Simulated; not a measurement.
Two states of NiO

```
CELL_PARAMETERS angstrom
4.15702 2.07851 2.07851
2.07851 4.15702 2.07851
2.07851 2.07851 4.15702
ATOMIC_POSITIONS crystal
Ni 0.00000 0.00000 0.00000
Ni 0.50000 0.50000 0.50000
O 0.25000 0.25000 0.25000
O 0.75000 0.75000 0.75000
```

The numbers come from plane-wave PAW DFT: r2SCAN, 500 eV, 7×7×7 Γ-centred k points, fermi-dirac occupations (width 0.1 eV). Nothing was relaxed.

State A: Ni1 up, Ni2 down (collinear spin). State B: Ni1 up, Ni2 up (collinear spin).

Question: Compare the two self-consistent states.

Answer: State A is lower by 87.3 meV an atom at zero smearing.

| state | free energy (meV/atom) | largest moment in a small sphere (μB) | net moment (μB/cell) | gap on mesh (eV) | pressure (GPa) | largest force (eV/Å) |
| --- | --- | --- | --- | --- | --- | --- |
| A | 0.0 | 1.57 | 0.00 | 2.51 | 0.9 | 0.00 |
| B | 87.2 | 1.67 | 4.00 | 0.74 | 5.1 | 0.00 |

Origin: a known structure type with other elements, at an estimated volume, so it need not be a known compound. Caveats: gaps of Fe, Co and Ni magnets come out low on these datasets; an odd or shifted mesh can miss the band edges, so this level's true gap may be smaller.

Of two timed runs behind this (inputs of 4 atoms), the shorter took 43 s of wall time and the longer 46 s, on one thread (processor not recorded). The program was a development build.
